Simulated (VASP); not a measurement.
TmS:

```xyz
2
Lattice="0.0000 2.8991 2.8991 2.8991 0.0000 2.8991 2.8991 2.8991 0.0000" Properties=species:S:1:pos:R:3 pbc="T T T"
Tm    2.8991    2.8991    2.8991
S     0.0000    0.0000    0.0000
```

The cell comes from a database or a generator and needn't be the stable form of this composition.

| Item | Value |
| --- | --- |
| Program | VASP 6.6.1 |
| Task | relaxation of cell and atoms |
| Functional | PBE |
| Dispersion | dDsC |
| Potentials or basis | VASP PAW PBE potentials, release 64 (Tm, S) |
| Cutoff | 600 eV |
| k mesh | 6 × 6 × 6 |
| Occupations | fermi-dirac, width 0.05 eV |
| Spin | collinear spin, ferromagnetic start |
| Starting moments | [2.0, 0.0] μB |

At the start: pressure -7.7 GPa; volume 24.37 Å³/atom.

Task: How do energy, volume and symmetry change on relaxing?

Result: Over 15 steps the energy falls by 66.6 meV/atom and the volume is 21.04 Å³/atom (-13.7 %); space group Fm-3m (No. 225, to 0.05 Å); moment 1.14 μB per cell.

The path:
| step | energy change (eV) | largest force (eV/Å) | pressure (GPa) | volume (Å³) |
| --- | --- | --- | --- | --- |
| 1 | 0.0000 | 0.0000 | -7.71 | 48.73 |
| 2 | -0.1168 | 0.0000 | 1.82 | 40.92 |
| 3 | -0.1359 | 0.0000 | -1.38 | 42.95 |
| 4 | -0.1330 | 0.0000 | -0.20 | 42.04 |
| 5 | -0.1318 | 0.0000 | 1.15 | 41.91 |
| 6 | -0.1359 | 0.0000 | -1.15 | 42.80 |
| 7 | -0.1357 | 0.0000 | -1.02 | 42.63 |
| 8 | -0.1346 | 0.0000 | -0.52 | 42.29 |
| 9 | -0.1330 | 0.0000 | 3.29 | 42.05 |
| 10 | -0.1345 | 0.0000 | -0.68 | 42.25 |
| 11 | -0.1338 | 0.0000 | 0.10 | 42.15 |
| 12 | -0.1339 | 0.0000 | -0.18 | 42.16 |
| 13 | -0.1338 | 0.0000 | -0.33 | 42.15 |
| 14 | -0.1320 | 0.0000 | 0.59 | 41.94 |
| 15 | -0.1332 | 0.0000 | -0.06 | 42.08 |

Final structure:
```yaml
crystal:
  lattice:
    - [0.00000, 2.76058, 2.76058]
    - [2.76058, 0.00000, 2.76058]
    - [2.76058, 2.76058, 0.00000]
  atoms:
    - { symbol: Tm, position: [0.50000, 0.50000, 0.50000] }
    - { symbol: S, position: [0.00000, 0.00000, 0.00000] }
```

Caveat: the magnetic or orbital state may not be the lowest; without U or exact exchange the f levels are misplaced, which can close gaps and shift moments and volumes; pairwise dispersion overbinds metals, which lowers pressure and volume.

The VASP run behind this (2 atoms in its input) took 21 min (wall time) on one MPI rank of Intel Xeon Platinum 8375C (Ice Lake). The command was `mpirun -np 1 vasp_std > vasp.out`. The host was shared, so the time is rough.
